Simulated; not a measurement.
Input

```yaml
crystal:
  lattice:
    - [0.0, 2.0375608718, 2.0375608718]
    - [2.0375608718, 0.0, 2.0375608718]
    - [2.0375608718, 2.0375608718, 0.0]
  atoms:
    - { symbol: Mo, position: [0.0, 0.0, 0.0] }
hamiltonian:
  xc: rpbe
  pseudopotentials:
    kind: paw
    paw:
      Mo: "pseudopotentials/Mo.paw"
basis:
  ecutwfc: 420
  fft_grid_basis: typed
kpoints:
  mp_grid: { grid: [15, 15, 15], shift: [0, 0, 0] }
magnetization:
  spin_polarized: false
scf:
  occupations: { method: fermi_dirac, width: 0.1 }
  lower_state_search: "off"
output:
  stress: true
```

Output

```
Engine: dft, x86_64-unknown-linux-gnu
Pseudopotentials: kind: paw
Pseudopotential: Mo, paw, valence charge 14, recommended cutoff 420 eV (normal) 
Functional definition: RPBE
  parameter kappa = 0.804
  parameter beta = 0.06672455060314922
  exchange = rpbe_x(kappa = kappa, mu = beta*pi^2/3)
  correlation = pbe_c(beta = beta)
Crystal: 1 atoms, lattice volume = 16.918 Å³
Basis set: ecut = 420 eV, 331 PW (Γ)
Bands: 11, of which v1, the nominal top of the filled ones, is band 7 counted from 1 (6 counted from 0)
Symmetry: 48 space group operations
Space group: Fm-3m (ITA 225), of the structure as read, at distance tolerance 2.6e-5 Å
k-points: 120 of 3375
Non-local potential: Mo, projectors of the file, l = 0: 3, l = 1: 2, l = 2: 2, l = 3: 1
PAW form: soft (Blöchl's): semilocal exchange-correlation on the pseudo side does not see the compensation charge
PAW frozen core: Mo, regenerated for the run's functional, and the local potential with it (the file was generated under x = pbe(κ = 0.804, μ = 0.2195149727645171), c = pbe(β = 0.06672455060314922))
PAW one-centre angular grid: Mo, 590 points (default); XC on 64 Gauss nodes
Initial density: superposition of atomic densities (neutral atoms: chi_scale 0, normalization atom), corrected by the library's trained network
Initial wavefunctions: pseudopotential atomic-orbital guess
Functional: x = rpbe, c = pbe(β = 0.06672455060314922)
SCF iter   1: F=—  HF=-4962.613149 eV  |F-HF|=—  |Δ(HF+E_count)|=         —  Δρ=4.58e-3  dr2=3.07e-3  ethr=1.77e-3  ⟨swp⟩=4.9  Hψ=7660  notcnv=0
SCF iter   2: F=—  HF=-4962.612253 eV  |F-HF|=—  |Δ(HF+E_count)|=   8.97e-4  Δρ=1.40e-3  dr2=8.96e-5  ethr=2.19e-5  ⟨swp⟩=2.3  Hψ=2750  notcnv=0
SCF iter   3: F=—  HF=-4962.612282 eV  |F-HF|=—  |Δ(HF+E_count)|=   2.91e-5  Δρ=6.26e-4  dr2=1.82e-5  ethr=6.40e-7  ⟨swp⟩=1.3  Hψ=1442  notcnv=0
iter 4 did not close the SCF: its close was put off for the readings that it lacked (scf_convergence_deferred on its scf_iter line)
SCF iter   4: F=-4962.612291 eV  HF=-4962.612291 eV  |F-HF|=2.81e-8  |Δ(HF+E_count)|=   9.40e-6  Δρ=3.10e-5  dr2=6.95e-8  ethr=1.30e-7  ⟨swp⟩=2.1  Hψ=1843  notcnv=0
iter 5 did not close the SCF: its close was put off for the readings that it lacked (scf_convergence_deferred on its scf_iter line)
SCF iter   5: F=-4962.612291 eV  HF=-4962.612291 eV  |F-HF|=1.67e-9  |Δ(HF+E_count)|=   6.20e-8  Δρ=5.46e-6  dr2=2.42e-9  ethr=4.96e-10  ⟨swp⟩=2.2  Hψ=1972  notcnv=0
SCF iter   6: F=-4962.612291 eV  HF=-4962.612291 eV  |F-HF|=1.82e-12  |Δ(HF+E_count)|=  7.89e-10  Δρ=2.50e-7  dr2=2.41e-12  ethr=1.73e-11  ⟨swp⟩=1.0  Hψ=3976  notcnv=0
SCF 1 converged in 6 iterations: F = -4962.612291 eV  dr2 = 2.41e-12
SCF converged after 6 iterations
Free energy (F): -4962.612291 eV
Harris-Foulkes:  -4962.612291 eV  (|F-HF|=1.82e-12)
Internal energy: -4962.566565 eV  (E = F + TS)
E sigma→0 (E₀):  -4962.589428 eV
Entropy (-TS):   -0.045726 eV (-45.726 meV/atom)
Fermi energy:    18.921353 eV
--- Per-component energies (eV) ---
  E_band       = -77.320907
  E_kinetic    = 438.600042
  E_local      = -842.184135  (includes V_loc(G=0)·N_el)
  E_nonlocal   = 141.962337
  E_hartree    = 277.452164
  E_xc         = -182.703468
  E_vxc        = -227.635903  (∫ρ·V_xc dr)
  E_paw        = -3207.920315  (= ΣΔE_a)
  E_vpaw       = -142.967634  (= ΣTr[D̂ρ^β])
  E_aug_tail   = 0.000047  (compensation charges beyond the density's cutoff)
  E_ewald      = -1587.682154
  E_core_change = -0.091083  (= ΣΔE_core)
  E_smearing   = -0.045726  (= −TS)
  E_closure    = 0.000000  (closes the sum)
  Σ components = -4962.612291   (vs F -4962.612291, Δ=0.00e0)
--- Stress (GPa, compression-positive) ---
       -8.066050       0.000000       0.000000
        0.000000      -8.066050      -0.000000
        0.000000       0.000000      -8.066050
  P = ⅓ Tr σ = -8.0660 GPa (-80.660 kbar)
```

The RPBE equation of state behind this needed 0.91 s of wall time on 2 threads (processor not recorded). The program was a development build.
